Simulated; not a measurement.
**A free layer of SnSeS**

One table from this session's results is given with a row withheld; the runs are named, their logs left out.

Method: DFT PBE+D3(BJ), scalar-relativistic, plane waves, PAW.

### The system as given

The structure is trigonal, space group P3m1 (No. 156). The conventional cell has a = 3.745 Å, b = 3.745 Å, c = 32.000 Å, α = 90.00°, β = 90.00°, γ = 120.00°. Sn (site symmetry 3m) is surrounded by 3 S at 2.61 Å and 3 Se at 2.70 Å. Around S (site symmetry 3m) lie 3 Sn at 2.61 Å. Se (site symmetry 3m) has 3 Sn at 2.70 Å as nearest neighbours.

Structure file:

```cif
data_structure
_symmetry_space_group_name_H-M 'P3m1'
_symmetry_Int_Tables_number 156
_cell_length_a 3.7451
_cell_length_b 3.7451
_cell_length_c 32.0000
_cell_angle_alpha 90.000
_cell_angle_beta 90.000
_cell_angle_gamma 120.000
_cell_volume 388.70
loop_
_atom_site_label
_atom_site_type_symbol
_atom_site_symmetry_multiplicity
_atom_site_Wyckoff_symbol
_atom_site_fract_x
_atom_site_fract_y
_atom_site_fract_z
_atom_site_occupancy
Sn1 Sn 1 a 0.00000 0.00000 0.50164 1
S1 S 1 b 0.33333 0.66667 0.54737 1
Se1 Se 1 c 0.66667 0.33333 0.45100 1
```

The sheet was relaxed beforehand at this level: -12397.1095 eV a cell, gap on the mesh 0.99 eV, ionisation potential 6.31 eV (top face), 5.98 eV (bottom face), electron affinity 5.32 eV (top face), 4.99 eV (bottom face).

The first run:

Along c the cell is not periodic, so the sheet has no images above or below.

Contents of input.yaml:

```yaml
crystal:
  lattice:
    - [3.7451204178, 0.0, 0.0]
    - [-1.8725602089, 3.243369422, 0.0]
    - [0.0, 0.0, 32.0]
  atoms:
    - { symbol: Sn, position: [0.0, 0.0, 0.5016379083] }
    - { symbol: S, position: [0.3333333333, 0.6666666667, 0.5473668194] }
    - { symbol: Se, position: [0.6666666667, 0.3333333333, 0.4509952723] }
  periodic: [true, true, false]
basis:
  ecutwfc: 420
kpoints:
  mp_grid: { grid: [9, 9, 1] }
  band_path:
    path:
      - [0, 0, 0]
      - [0.5, 0, 0]
      - [0.333333333333, 0.333333333333, 0]
      - [0, 0, 0]
    npoints: 16
hamiltonian:
  xc: pbe
  dispersion: d3bj
scf:
  occupations: { method: gaussian, width: 0.02 }
output:
  forces: true
  stress: true
  eigenvalues: true
  populations: true
  dos: { projected: true, de: 0.02, nscf_kmesh: { grid: [18, 18, 1] } }
  bader: true
```

Steps of the session up to this table: Bands, density of states and charges of the sheet; +2 % Biaxial strain; Biaxial strain: -2 %; +4 % Biaxial strain; -4 % Biaxial strain; Biaxial strain: +7 %.

One table of the session follows, with a row left open; its other results are not shown here.

It belongs to the step «Response to biaxial strain». 

```
strain (%)  energy (meV/cell)  thickness (Å)
        -4              113.8          3.182
        -2               27.0          3.133
         0                0.0          3.084
        +2                  ?              ?
        +4               91.9          2.982
        +7              259.9          2.899
```

Q: Estimate the row for strain (%) = +2 from the others.

Worked estimate for «energy (meV/cell)». A straight line through the neighbours (0, 0.0) and (4, 91.9) gives 0.0 + (91.9 − 0.0) × (2 − 0) / (4 − 0) = 46.0; a parabola fitted to 4 rows on both sides gives 25.6.

**Answer.** energy (meV/cell): 24.2; thickness (Å): 3.034. In «energy (meV/cell)» the line misses by +21.8 and the parabola by +1.4.

To keep in mind: Warnings in the runs' records: stress scf threshold loose.

Timing: 8 of the runs behind this (inputs of 3 atoms) needed 39 to 68 s of wall time each (median 48 s), on one thread (processor not recorded). For example: PBE+D3(BJ) relaxation (5 runs), 41 to 54 s each; PBE+D3(BJ) single point, 63 s; PBE+D3(BJ) cell relaxation, 68 s. Each time covers all that its run computed. The program was a development build.
